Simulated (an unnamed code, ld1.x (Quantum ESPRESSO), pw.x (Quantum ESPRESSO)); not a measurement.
Mo (Z = 42): does the RRKJ potential hold in the solid?

Mo (Z = 42), norm-conserving RRKJ (Kleinman–Bylander form), made with ld1.x (Quantum ESPRESSO) 7.5 (PBE, scalar-relativistic). Core [Kr], reference 4d5 5s1 5p0. Waves: 5p (bound, empty): rc 4.15 bohr; 4d (bound): rc 1.35 bohr; 5s (bound): rc 2.70 bohr. Local part: the s channel. Core correction: none. rho0 = 0.005.

Atomic tests: cutoffs needed: 50 Ry and 90 Ry (the cutoffs (Ry, on a coarse ladder) from which the occupation-weighted sum of valence levels, in a spherical-Bessel basis at the reference potential, stays within 10 and 1 mRy of its value at 400 Ry); ghost test: no extra level below or beside the all-electron valence levels (p, d, s, f tested) (spherical-Bessel basis up to 400 Ry, 20 bohr box); largest excitation error: -202 meV (all-electron minus pseudo) for 4d3 5s0 5p0, out of 7 test configurations.

Crystal test: fcc Mo in pw.x 7.5, no spin, 14³ k-points, Fermi–Dirac smearing 0.01 Ry, cutoffs 110/440 Ry. The reference is all-electron LAPW (unnamed code) with the same functional, mesh and smearing; V0 and B0 come from Birch–Murnaghan fits to the pressures at five volumes. Errors are pseudo minus all-electron; Δ is the rms difference of the E(V) curves that follow from these fits, minima aligned, over ±6 % about the mean V0. Mesh and smearing are coarse, so the numbers serve the comparison and aren't converged zero-temperature values; the lattice is a test structure that the element need not adopt.

```json
{"V (Å³/atom)": "15.226", "P all-electron (GPa)": "13.93", "P pseudo (GPa)": "27.70"}
{"V (Å³/atom)": "15.626", "P all-electron (GPa)": "6.76", "P pseudo (GPa)": "19.35"}
{"V (Å³/atom)": "16.027", "P all-electron (GPa)": "0.44", "P pseudo (GPa)": "11.97"}
{"V (Å³/atom)": "16.428", "P all-electron (GPa)": "-5.13", "P pseudo (GPa)": "5.45"}
{"V (Å³/atom)": "16.828", "P all-electron (GPa)": "-10.04", "P pseudo (GPa)": "-0.30"}
```

All-electron: a0 = 4.005 Å (V0 = 16.06 Å³/atom), B0 = 235.3 GPa.

Pseudopotential: mean pressure error (GPa): +11.64; a0 (Å): 4.066; a0 error (%): +1.53; B0 error (%): -2.9; Δ (meV/atom): 38.1. The largest radius (4.15 bohr) exceeds half the bond length (2.67 bohr), so the spheres overlap, which is one possible source of error among others. This is a poor potential for the solid.

At the middle volume, how do free energy and pressure move when the wave cutoff is lowered (ecutrho kept at four times it)?

```tsv
cutoff (Ry)	shift of F (meV/atom)	shift of P (GPa)
50	+117.6	+0.23
66	+76.8	-1.72
88	+8.8	-0.75
```

Input at the middle volume:

```
&control
  calculation='scf', prefix='x', pseudo_dir='./', outdir='./tmp', tstress=.true., disk_io='low'
/
&system
  ibrav=0, nat=1, ntyp=1, ecutwfc=110, ecutrho=440, nbnd=10,
  occupations='smearing', smearing='fd', degauss=0.01
/
&electrons
  conv_thr=1e-09, mixing_beta=0.4, electron_maxstep=70
/
ATOMIC_SPECIES
Mo 1.0 Mo.UPF
CELL_PARAMETERS angstrom
  0.00000000 2.00112437 2.00112437
  2.00112437 0.00000000 2.00112437
  2.00112437 2.00112437 0.00000000
ATOMIC_POSITIONS crystal
Mo 0.0000 0.0000 0.0000
K_POINTS automatic
14 14 14 0 0 0
```

```bash
pw.x < Mo.scf.in > Mo.scf.out
```

Lines of the output:

```
Message from routine setup:
     using ibrav=0 with symmetry is DISCOURAGED, use correct ibrav instead
     lattice parameter (alat)  =       5.3480  a.u.
     unit-cell volume          =     108.1556 (a.u.)^3
     number of electrons       =         6.00
     number of Kohn-Sham states=           10
     kinetic-energy cutoff     =     110.0000  Ry
     charge density cutoff     =     440.0000  Ry
     scf convergence threshold =      1.0E-09
     Exchange-correlation= PBE
     number of k points=   104  Fermi-Dirac smearing, width (Ry)=  0.0100
     iteration #  1     ecut=   110.00 Ry     beta= 0.40
     total energy              =     -16.09606239 Ry
     estimated scf accuracy    <       0.10606836 Ry
     iteration #  2     ecut=   110.00 Ry     beta= 0.40
     total energy              =     -16.09486169 Ry
     estimated scf accuracy    <       0.01553689 Ry
     iteration #  3     ecut=   110.00 Ry     beta= 0.40
     total energy              =     -16.09737989 Ry
     estimated scf accuracy    <       0.00022848 Ry
     iteration #  4     ecut=   110.00 Ry     beta= 0.40
     total energy              =     -16.09742200 Ry
     estimated scf accuracy    <       0.00006648 Ry
     iteration #  5     ecut=   110.00 Ry     beta= 0.40
     total energy              =     -16.09743403 Ry
     estimated scf accuracy    <       0.00003168 Ry
     iteration #  6     ecut=   110.00 Ry     beta= 0.40
     total energy              =     -16.09743886 Ry
     estimated scf accuracy    <       0.00000001 Ry
     iteration #  7     ecut=   110.00 Ry     beta= 0.40
     total energy              =     -16.09743882 Ry
     estimated scf accuracy    <       0.00000023 Ry
     iteration #  8     ecut=   110.00 Ry     beta= 0.40
     total energy              =     -16.09743885 Ry
     estimated scf accuracy    <          1.4E-09 Ry
     iteration #  9     ecut=   110.00 Ry     beta= 0.40
     the Fermi energy is    13.4377 ev
!    total energy              =     -16.09743885 Ry
     estimated scf accuracy    <          1.1E-11 Ry
     smearing contrib. (-TS)   =      -0.00549117 Ry
     The total energy is F=E-TS. E is the sum of the following terms:
     one-electron contribution =       9.47471470 Ry
     hartree contribution      =       0.44052190 Ry
     xc contribution           =      -4.18361244 Ry
     ewald contribution        =     -21.82357184 Ry
     convergence has been achieved in   9 iterations
          total   stress  (Ry/bohr**3)                   (kbar)     P=      119.68
```

The run at the middle volume (104 k-points, 9 iterations) took about 22 s on one core of a shared host (Neoverse-V2, 192 threads, 1485 GiB, load 103).
